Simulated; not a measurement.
YN built on the wurtzite prototype (it has left that coordination), relaxed with r2SCAN. The symmetry is P6_3/mmc (No. 194, hexagonal); conventional cell a = 4.019 Å, c = 4.904 Å, 17.15 Å³ an atom. Y is surrounded by 5 N at 2.32–2.45 Å; N is surrounded by 5 Y at 2.32–2.45 Å. The cell started from the wurtzite prototype, but the relaxation took it to the higher symmetry P6_3/mmc (No. 194), so the name no longer describes it.

The axes x, y and z are those of this cell:
```xyz
4
Lattice="4.0188 0.0000 0.0000 -2.0094 3.4804 0.0000 0.0000 0.0000 4.9043" Properties=species:S:1:pos:R:3 pbc="T T T"
Y     0.0000    2.3203   -0.3061
Y     2.0094    1.1601    2.1461
N     0.0000    2.3203    2.1452
N     2.0094    1.1601    4.5974
```

Unstrained: PBE gives an indirect gap of 0.725 eV, from Γ to K; the least direct gap is 0.986 eV at K. With r2SCAN the valence top lies at Γ and the conduction bottom at K, 1.108 eV higher; the smallest vertical gap, at K, is 1.371 eV. With HSE06 the valence top lies at Γ and the conduction bottom at K, 1.689 eV higher; the smallest vertical gap, at K, is 1.977 eV. Meshes: PBE 12×12×6, r2SCAN 12×12×6, HSE06 6×6×4. Strains are changes of length per length, and xy shears are angles. After each strain the atoms were relaxed again with r2SCAN within the symmetry that the strain leaves, so tilts or polar shifts that break it weren't tested; points keep the names that they have in the unstrained zone. Spin-unpolarised throughout. Whether this structure exists isn't addressed.

(1) Apply isotropic -0.44 % on every length. How far does the gap move, against the unstrained cell?

(2) Estimate what xy shear, engineering strain (angle) -4.03 % does to the gap.

## Answers

(1) PBE: the gap goes from 0.725 to 0.709 eV (-0.016 eV). r2SCAN: the gap goes from 1.108 to 1.093 eV (-0.015 eV). HSE06: the gap goes from 1.689 to 1.676 eV (-0.013 eV). The r2SCAN energy rises by 1.3 meV an atom.

(2) PBE: the gap goes from 0.725 to 0.724 eV (-0.001 eV); the edges go from Γ → K to Γ → (1/3, 0.326, 0). r2SCAN: the gap goes from 1.108 to 1.107 eV (-0.001 eV); the edges go from Γ → K to Γ → (1/3, 0.326, 0). HSE06: the gap goes from 1.689 to 1.687 eV (-0.002 eV); the edges go from Γ → K to Γ → (1/3, 0.326, 0). The r2SCAN energy rises by 1.8 meV an atom.

The meshes of the hybrids are coarse, so their gaps aren't converged to the digits shown.

Wall-clock times with 4 atoms in the input: PBE single point (3 runs), 3.9 to 13 s each; r2SCAN single point (3 runs), 8.4 to 29 s each; HSE06 single point (3 runs), 52 to 97 s each. They ran on 2 to 4 threads (processor not recorded). Launch command of the longest: `dft run input.yaml --threads 2 --pin off --max-ram 2211MiB --backend cpu --events-out ev --progress --plain --runs-dir out`. The times give a sense of scale, and aren't a controlled comparison. The program was a development build.
